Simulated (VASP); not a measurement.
# CdS: electron-phonon matrix elements along a path, 4 variants

CdS, P6_3mc (no. 186), 4 atoms in the cell. PBEsol, electron-phonon matrix elements; PAW potentials Cd, S (PBE set).

| Variation | Matrix elements (ELPH_DECOMPOSE) | Coupling from Gamma to L, over all modes and the final bands (meV) | Coupling from Gamma to M, over all modes and the final bands (meV) | Coupling from Gamma to K, over all modes and the final bands (meV) | Coupling from Gamma to A, over all modes and the final bands (meV) | Final bands summed | Time (s) |
|---|---|---|---|---|---|---|---|
| highest valence state at Gamma | VDPR | 379 | 382 | 365 | 503 | 18 | 1023 |
| lowest conduction state at Gamma | VDPR | 101 | 127 | 139 | 168 | 4 | 1024 |
| highest valence state at Gamma, pseudo matrix elements | VDQ | 348 | 352 | 338 | 448 | 18 | 1026 |
| lowest conduction state at Gamma, pseudo matrix elements | VDQ | 92 | 104 | 100 | 147 | 4 | 1028 |

Limits: Runs without spin-orbit coupling miss its shifts and splittings of the bands, which are large with heavy elements; the force constants come from a small supercell; values that sum over different numbers of final bands can't be compared.

## Input of the first row

INCAR.step1:
```
ALGO = Normal
EDIFF = 1E-8
EDIFFG = -0.001
EFERMI = MIDGAP
ENCUT = 360
GGA = PS
IBRION = 2
ISIF = 3
ISMEAR = 0
LASPH = True
LCHARG = False
LREAL = False
LWAVE = False
NELM = 100
NSW = 60
PREC = Accurate
SIGMA = 0.01
```

INCAR.step2, as INCAR.step1 but for:
```
- EDIFFG = -0.001
- IBRION = 2
- ISIF = 3
- NSW = 60
+ LEPSILON = True
```

INCAR.step3:
```
ALGO = Normal
EDIFF = 1E-7
EFERMI = MIDGAP
ELPH_POT_GENERATE = True
ELPH_POT_LATTICE = 4.1223371820 0.0000000000 0.0000000000 -2.0611685910 3.5700487225 0.0000000000 0.0000000000 0.0000000000 6.7099502302
ENCUT = 360
GGA = PS
IBRION = 6
ISMEAR = 0
KPAR = 2
LASPH = True
LCHARG = False
LREAL = False
LWAVE = False
NELM = 100
NFREE = 2
NSW = 1
PHON_BORN_CHARGES = 2.12589 0.00000 0.00000 0.00000 2.12589 0.00000 0.00000 0.00000 2.21922 2.12589 0.00000 0.00000 0.00000 2.12589 0.00000 0.00000 0.00000 2.21922 -2.12589 0.00000 0.00000 0.00000 -2.12589 0.00000 0.00000 0.00000 -2.21922 -2.12589 0.00000 0.00000 0.00000 -2.12589 0.00000 0.00000 0.00000 -2.21922
PHON_DIELECTRIC = 6.42953 0.00000 0.00000 0.00000 6.42953 0.00000 0.00000 0.00000 6.51389
POTIM = 0.015
PREC = Accurate
SIGMA = 0.01
```

INCAR.step4:
```
ALGO = Normal
EDIFF = 1E-8
EFERMI = MIDGAP
ELPH_DECOMPOSE = VDPR
ELPH_DRIVER = MELS
ELPH_IGNORE_IMAG_PHONONS = True
ELPH_NBANDS = 18
ELPH_RUN = True
ELPH_SELFEN_BAND_START = 1
ELPH_SELFEN_BAND_STOP = 18
ELPH_SELFEN_IKPT = 1
ENCUT = 360
GGA = PS
ISMEAR = 0
LASPH = True
LCHARG = False
LREAL = False
LWAVE = False
NELM = 100
PREC = Accurate
SIGMA = 0.01
```

KPOINTS.step1:
```
k-points
0
Gamma
  8 8 5
```

KPOINTS.step2:
```
k-points
0
Gamma
  9 9 5
```

KPOINTS.step3:
```
Automatic mesh
0
Gamma
  2 2 2
  0 0 0
```

KPOINTS.step4:
```
k-points
0
Gamma
  5 5 3
```

KPOINTS_ELPH:
```
path GMKGALHA,LM,KH
11
line-mode
reciprocal
 0.0000000000  0.0000000000  0.0000000000  G
 0.5000000000  0.0000000000  0.0000000000  M

 0.5000000000  0.0000000000  0.0000000000  M
 0.3333333333  0.3333333333  0.0000000000  K

 0.3333333333  0.3333333333  0.0000000000  K
 0.0000000000  0.0000000000  0.0000000000  G

 0.0000000000  0.0000000000  0.0000000000  G
[... 7 lines left out ...]

 0.3333333333  0.3333333333  0.5000000000  H
 0.0000000000  0.0000000000  0.5000000000  A

 0.5000000000  0.0000000000  0.5000000000  L
 0.5000000000  0.0000000000  0.0000000000  M

 0.3333333333  0.3333333333  0.0000000000  K
 0.3333333333  0.3333333333  0.5000000000  H
```

POSCAR.step1:
```
CdS
1.0
    4.1500000000      0.0000000000      0.0000000000
   -2.0750000000      3.5940054257      0.0000000000
    0.0000000000      0.0000000000      6.7370000000
Cd S
2 2
Direct
    0.6666666667      0.3333333333      0.5000000000
    0.3333333333      0.6666666667      0.0000000000
    0.6666666667      0.3333333333      0.8750000000
    0.3333333333      0.6666666667      0.3750000000
```

POSCAR.step2:
```
Cd S
 1.0000000000000000
     4.1223371819557961    0.0000000000000000   -0.0000000000000000
    -2.0611685909778981    3.5700487225335613   -0.0000000000000000
     0.0000000000000000   -0.0000000000000000    6.7099502301864753
 Cd  S
   2   2
Direct
  0.6666666667000029  0.3333333332999970  0.4992895747177588
  0.3333333332999970  0.6666666667000030  0.9992895747177586
  0.6666666667000029  0.3333333332999970  0.8757104252822414
  0.3333333332999970  0.6666666667000030  0.3757104252822412
```

POSCAR.step3:
```
Cd S
 1.0000000000000000
     8.2446743639115923    0.0000000000000000    0.0000000000000000
    -4.1223371819557961    7.1400974450671226    0.0000000000000000
     0.0000000000000000    0.0000000000000000    6.7099502301864753
 Cd  S
   8   8
Direct
  0.3333333333500014  0.1666666666499985  0.4992895747177588
  0.3333333333500014  0.6666666666499984  0.4992895747177588
  0.8333333333500015  0.1666666666499985  0.4992895747177588
  0.8333333333500015  0.6666666666499984  0.4992895747177588
  0.1666666666499985  0.3333333333500015  0.9992895747177586
  0.1666666666499986  0.8333333333500017  0.9992895747177586
  0.6666666666499985  0.3333333333500015  0.9992895747177586
  0.6666666666499985  0.8333333333500017  0.9992895747177586
  0.3333333333500014  0.1666666666499985  0.8757104252822414
  0.3333333333500014  0.6666666666499984  0.8757104252822414
  0.8333333333500015  0.1666666666499985  0.8757104252822414
  0.8333333333500015  0.6666666666499984  0.8757104252822414
  0.1666666666499985  0.3333333333500015  0.3757104252822412
  0.1666666666499986  0.8333333333500017  0.3757104252822412
  0.6666666666499985  0.3333333333500015  0.3757104252822412
  0.6666666666499985  0.8333333333500017  0.3757104252822412
```

Commands (each step's output is kept before the next begins):
```
cat potpaw_PBE.64/Cd/POTCAR potpaw_PBE.64/S/POTCAR > POTCAR
cp INCAR.step1 INCAR
cp KPOINTS.step1 KPOINTS
cp POSCAR.step1 POSCAR
mpirun -np 4 vasp_std > vasp.out
cp CONTCAR POSCAR
cp INCAR.step2 INCAR
cp KPOINTS.step2 KPOINTS
cp POSCAR.step2 POSCAR
mpirun -np 4 vasp_std > vasp.out
cp INCAR.step3 INCAR
cp KPOINTS.step3 KPOINTS
cp POSCAR.step3 POSCAR
mpirun -np 4 vasp_std > vasp.out
cp CONTCAR_ELPH POSCAR
cp INCAR.step4 INCAR
cp KPOINTS.step4 KPOINTS
mpirun -np 4 vasp_std > vasp.out
```

Changes of the last row against the first:
```
(step 4)
- ELPH_DECOMPOSE = VDPR
- ELPH_SELFEN_BAND_STOP = 18
- ELPH_NBANDS = 18
+ ELPH_DECOMPOSE = VDQ
+ ELPH_SELFEN_BAND_STOP = 22
+ ELPH_NBANDS = 22
```

VASP 6.6.1 took 1023 s on 4 cores (Intel Xeon 6975P-C (Granite Rapids)), a shared host.
